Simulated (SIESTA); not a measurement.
Wanted: an ASE script for a SIESTA 5.4.2 run.

```yaml
Task: density of states
Functional: LDA
Potentials_or_basis: SPMS 1.0 (PBE files) or PseudoDojo by element
Basis: DZP (energy shift 0.01 Ry)
Grid_cutoff: 800 Ry
Energy_shift: 0.01 Ry
k_mesh: 8 × 8 × 8
Occupations: fermi-dirac, width 0.05 eV
Spin: no spin polarisation
broadening_eV: 0.2 eV
window_from_eV: -10 eV
window_to_eV: 5 eV
energy_points: 301
k_mesh_for_the_DOS: 12 × 12 × 12
```

The structure of ZrGa lies in POSCAR:

```
ZrGa
1.0
    0.0000000000      2.7531458500      2.7531458500
    2.7531458500      0.0000000000      2.7531458500
    2.7531458500      2.7531458500      0.0000000000
Zr Ga
1 1
Direct
    0.0048700000     -0.0014720000     -0.0033710000
    0.2507240000      0.2500240000      0.2494570000
```

The cell was built by a generator and needn't be a form met in nature.

The cell isn't the ideal one: atoms moved at random, drawn with an rms of 0.02 Å.

These files were run (other wordings do the same):

run.py

```python
from ase.io import read
from ase.calculators.siesta import Siesta
from ase.units import Ry, GPa

atoms = read("POSCAR")

fdf = {
    'SCFMustConverge': False,
    'OccupationFunction': 'FD',
    'ElectronicTemperature': '0.05 eV',
    'MaxSCFIterations': '120',
    'SCF.Mixer.Method': 'Pulay',
    'SCF.Mixer.Weight': '0.25',
    'SCF.Mixer.History': '8',
    'SCF.DM.Tolerance': '5.0e-05',
    'SCF.H.Tolerance': '1.0e-03 eV',
    'WriteForces': 'true',
    'Charge.Mulliken': 'end',
    'ProjectedDensityOfStates': ['EF -10.0 5.0 0.2 301 eV'],
    'PDOS.kgrid.MonkhorstPack': [' 12   0   0  0.0', '  0  12   0  0.0', '  0   0  12  0.0'],
}
calc = Siesta(
    label="ZrGa",
    command="siesta < PREFIX.fdf > PREFIX.out",
    pseudo_path="pseudos",
    pseudo_qualifier="",
    xc=('LDA', 'PW92'),
    basis_set="DZP",
    mesh_cutoff=800 * Ry,
    energy_shift=0.01 * Ry,
    kpts=[8, 8, 8],
    spin="non-polarized",
    fdf_arguments=fdf,
)
atoms.calc = calc

print(f"energy = {atoms.get_potential_energy():.6f} eV")
free = atoms.get_potential_energy(force_consistent=True)
print(f"free energy = {free:.6f} eV")
print("forces (eV/A):")
print(atoms.get_forces(apply_constraint=False).round(6))
print("stress (GPa, Voigt order, tension positive):", (atoms.get_stress() / GPa).round(4))
```

Potentials or basis: SPMS 1.0 (PBE files) or PseudoDojo by element, DZP (energy shift 0.01 Ry).

The run is started by

```bash
$ python run.py
```

Results of the run:

```
Pressure               : 21.0 GPa
Largest force          : 0.199 eV/Å
Band gap on the k mesh : none (metal or under the smearing width)
```

Caveat: semicore shells carry a single zeta, which can move pressures by several GPa and volumes by a few percent; the potentials were made for another functional, which shifts forces and pressure; the basis of atomic orbitals isn't converged, which shifts pressures, moduli and gaps.

It took 53 s on 1 thread of Arm Neoverse V1, on a shared host, peak memory 0.31 GiB.
